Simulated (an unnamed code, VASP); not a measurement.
## Two plane-wave programs on Ni

```
Ni
1.0
    -1.39845    1.39845    1.39845
     1.39845   -1.39845    1.39845
     1.39845    1.39845   -1.39845
Ni
1
Direct
  0.00000 0.00000 0.00000
```

The cell was built by a generator and needn't be a form met in nature.

Alike in both runs: task relaxation of cell and atoms; functional RPBE; k mesh 16 × 16 × 16; occupations fermi-dirac, width 0.1 eV; no spin polarisation.

|  | VASP | unnamed code |
| --- | --- | --- |
| version | VASP 6.6.1 | unnamed code |
| potentials or method | VASP PAW PBE potentials, release 64 (Ni) | plane waves (420 eV) with PAW, scalar-relativistic |
| plane-wave cutoff (eV) | 600 | 420 |
| valence electrons in the cell | 10 | 18 |

```csv
,VASP,unnamed code,unnamed code less VASP
relaxed volume (Å³/atom),11.25,11.25,-0.006
relaxed cell length with the largest relative difference (Å),2.445,2.445,-0.0004
energy change over the relaxation (meV/atom),-5,-5,+0.1
```

The two sets of potentials don't hold the same shells in valence.

Caveats: the PAW data sets were made with another functional, which shifts forces and pressure a little (VASP); the run has no spin polarisation. Spin polarisation is off, so any magnetic state and its effect on volume and gap are missing.
